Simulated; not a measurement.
**Two states of FeO**

```yaml
crystal:
  lattice:
    - [2.34446, 2.34446, 0.00000]
    - [-2.34446, 2.34446, 0.00000]
    - [0.00000, 0.00000, 4.68892]
  atoms:
    - { symbol: Fe, position: [0.00000, 0.00000, 0.00000] }
    - { symbol: Fe, position: [0.50000, 0.50000, 0.50000] }
    - { symbol: O, position: [0.50000, 0.00000, 0.25000] }
    - { symbol: O, position: [0.00000, 0.50000, 0.75000] }
```

The numbers come from plane-wave PAW DFT: PBE, 420 eV, 7×7×5 Γ-centred k points, gaussian occupations (width 0.0246 eV). Nothing was relaxed.

State A: Fe1 up, Fe2 up, O3 up, O4 up (collinear spin). State B: Fe1 up, Fe2 down (collinear spin).

Problem. Compare the two self-consistent states.

Solution. State A is lower by 17.0 meV an atom at zero smearing.

| state | free energy (meV/atom) | largest moment in a small sphere (μB) | net moment (μB/cell) | gap on mesh (eV) | pressure (GPa) | largest force (eV/Å) |
| --- | --- | --- | --- | --- | --- | --- |
| A | 0.0 | 3.35 | 8.03 | metal | -7.4 | 0.00 |
| B | 17.1 | 3.02 | 0.00 | metal | -9.7 | 0.00 |

Origin: a known structure type with other elements, at an estimated volume, so it need not be a known compound. Caveats: semilocal functionals often miss the gap of such magnets.

Of two timed runs behind this (inputs of 4 atoms), the shorter took 59 s of wall time and the longer 8.3 min, on one thread (processor not recorded). The program was a development build.
